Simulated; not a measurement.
Method: DFT PBE, scalar-relativistic, plane waves, PAW. Settings: cutoff 420 eV, Γ-centred meshes spaced at most about 0.3 Å⁻¹, and about 0.25 Å⁻¹ or finer for metals (2π included), Gaussian smearing. Spin is collinear in cells that carry moments; the others ran without spin or lost their moments.

Each guess is relaxed in cell and atoms at zero pressure, on a coarse mesh first where it starts far from rest and then on a converged one. The steps can't lower the symmetry of the start, but it can rise. Energies are static (0 K, no zero-point motion).

Two unrelaxed guesses for ZrHCl4:

Guess 1.

```cif
data_structure
_symmetry_space_group_name_H-M 'P4/mmm'
_symmetry_Int_Tables_number 123
_cell_length_a 4.8923
_cell_length_b 4.8923
_cell_length_c 6.9815
_cell_angle_alpha 90.000
_cell_angle_beta 90.000
_cell_angle_gamma 90.000
_cell_volume 167.10
loop_
_atom_site_label
_atom_site_type_symbol
_atom_site_symmetry_multiplicity
_atom_site_Wyckoff_symbol
_atom_site_fract_x
_atom_site_fract_y
_atom_site_fract_z
_atom_site_occupancy
Zr1 Zr 1 a 0.00000 0.00000 0.00000 1
H1 H 1 d 0.50000 0.50000 0.50000 1
Cl1 Cl 4 i 0.50000 0.00000 0.76288 1
```

Guess 2.

```cif
data_structure
_symmetry_space_group_name_H-M 'Cmmm'
_symmetry_Int_Tables_number 65
_cell_length_a 5.8316
_cell_length_b 10.3158
_cell_length_c 4.8064
_cell_angle_alpha 90.000
_cell_angle_beta 90.000
_cell_angle_gamma 90.000
_cell_volume 289.14
loop_
_atom_site_label
_atom_site_type_symbol
_atom_site_symmetry_multiplicity
_atom_site_Wyckoff_symbol
_atom_site_fract_x
_atom_site_fract_y
_atom_site_fract_z
_atom_site_occupancy
Zr1 Zr 2 b 0.50000 0.00000 0.00000 1
H1 H 2 d 0.00000 0.00000 0.50000 1
Cl1 Cl 4 i 0.50000 0.32772 0.00000 1
Cl2 Cl 4 f 0.25000 0.25000 0.50000 1
```

Question: Which guess leads to the lower structure, and by how much?

Answer: Guess 1 ends lower, by 0.67 eV/atom. Guess 1: P4/mmm at 27.8 Å³/atom → P4/mmm at 20.7 Å³/atom; Guess 2: Cmmm at 24.1 Å³/atom → Cmmm at 23.2 Å³/atom. Counting Cl or H atoms around Zr (for each partner element, those within 1.25 times its shortest distance or 1.15 times the sum of covalent radii, where it is the nearest in units of that sum or under 1.3), the end of guess 1 has Zr 8 and the end of guess 2 has Zr 2. End of guess 1. Conventional cell: a = 4.369 Å, c = 6.518 Å. Around Zr lie 8 Cl at 2.66 Å; around H lie 8 Cl at 2.79 Å (long against covalent radii, as for large ions); Cl has 2 Zr at 2.66 Å, 2 H at 2.79 Å, 5 Cl at 3.03–3.09 Å and 1 Cl at 3.49 Å. End of guess 2. Conventional cell: a = 6.555 Å, b = 7.423 Å, c = 5.730 Å. Zr is surrounded by 2 Cl at 2.31 Å; around H lie 4 Cl at 2.48 Å and 4 Cl at 3.19 Å (long against covalent radii, as for large ions); Cl on a site of symmetry m2m is surrounded by 1 Zr at 2.31 Å, 1 Cl at 2.80 Å and 2 H at 3.19 Å; 1 more site not described.

Ends held by symmetry can be saddle points. Neither end is the lowest form computed: that has space group P4/mmm (No. 123) and lies 259 meV/atom below the better end. No dispersion correction is applied, so the spacing and binding between layers, chains or molecules are poorly described (Cmmm), and this can change margins and order among such cells. In P4/mmm an odd number of electrons in the primitive cell allows no gap without spin; a larger cell or a magnetic state could open one. H stands nearly free of neighbours here, and without spin polarisation the energy of such atoms comes out too high. With hydrogen, zero-point motion can shift such differences by 10 meV/atom or more. A magnetic state wasn't ruled out in cells without spin, among them P4/mmm. The magnetic state reached may not be the lowest. Some types were kept out of the candidates beforehand, so the set may lack a known form.
